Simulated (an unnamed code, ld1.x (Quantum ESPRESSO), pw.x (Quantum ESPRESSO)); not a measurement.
B (Z = 5): does the PAW potential hold in the solid?

boron (B), PAW, made with ld1.x (Quantum ESPRESSO) 7.5 (PBEsol, scalar-relativistic). Core [He], reference 2s2 2p1. Waves: 2s (bound): rcut 0.90, rcutus 1.20 bohr; 2s channel at 3.95 Ry: rcut 0.90, rcutus 1.20 bohr; 2p (bound): rcut 3.50, rcutus 4.10 bohr; 2p channel at 3 Ry: rcut 3.50, rcutus 4.10 bohr; 3d channel at 0.35 Ry: rcut 2.70, rcutus 3.25 bohr. Local part: all-electron potential smoothed inside 1.40 bohr (lloc = -2). Core correction: Bessel-smoothed model core inside 1.25 bohr. Augmentation charge: BESSEL, radius 0.70 bohr.

Atomic tests: cutoffs needed: 18 Ry and 30 Ry (the cutoffs (Ry, on a coarse ladder) from which the occupation-weighted sum of valence levels, in a spherical-Bessel basis at the reference potential, stays within 10 and 1 mRy of its value at 400 Ry); ghost test: no extra level below or beside the all-electron valence levels (s, p, d, f tested) (spherical-Bessel basis up to 400 Ry, 20 bohr box); configuration tests: test run stopped at test 1 of 7 (negative rho).

Crystal test: bcc B in pw.x 7.5, no spin, 18³ k-points, Fermi–Dirac smearing 0.01 Ry, cutoffs 40/320 Ry. The lattice is a test structure that the element need not adopt, and mesh and smearing are coarse.

pw.x input:

```
&control
  calculation='scf', prefix='x', pseudo_dir='./', outdir='./tmp', tstress=.true., disk_io='none'
/
&system
  ibrav=0, nat=1, ntyp=1, ecutwfc=40, ecutrho=320, nbnd=8,
  occupations='smearing', smearing='fd', degauss=0.01
/
&electrons
  conv_thr=1e-09, mixing_beta=0.4, electron_maxstep=70
/
ATOMIC_SPECIES
B 1.0 B.UPF
CELL_PARAMETERS angstrom
  -1.15091295 1.15091295 1.15091295
  1.15091295 -1.15091295 1.15091295
  1.15091295 1.15091295 -1.15091295
ATOMIC_POSITIONS crystal
B 0.0000 0.0000 0.0000
K_POINTS automatic
18 18 18 0 0 0
```

```bash
pw.x < B.scf.in > B.scf.out
```

**Question.** How does the run end?

**Answer.** Failed (cdiaghg: S matrix not positive definite). The largest radius (4.10 bohr) exceeds half the bond length (1.88 bohr), so the spheres overlap, which is one possible source of error among others. Atomic configuration tests: test run stopped at test 1 of 7 (negative rho). The log shows:

```
Message from routine setup:
     using ibrav=0 with symmetry is DISCOURAGED, use correct ibrav instead
     lattice parameter (alat)  =       3.7671  a.u.
     unit-cell volume          =      41.1513 (a.u.)^3
     number of electrons       =         3.00
     number of Kohn-Sham states=            8
     kinetic-energy cutoff     =      40.0000  Ry
     charge density cutoff     =     320.0000  Ry
     scf convergence threshold =      1.0E-09
     Exchange-correlation= SLA  PW   PSX  PSC
     number of k points=   195  Fermi-Dirac smearing, width (Ry)=  0.0100
     iteration #  1     ecut=    40.00 Ry     beta= 0.40
     Error in routine cdiaghg (25):
     S matrix not positive definite
```
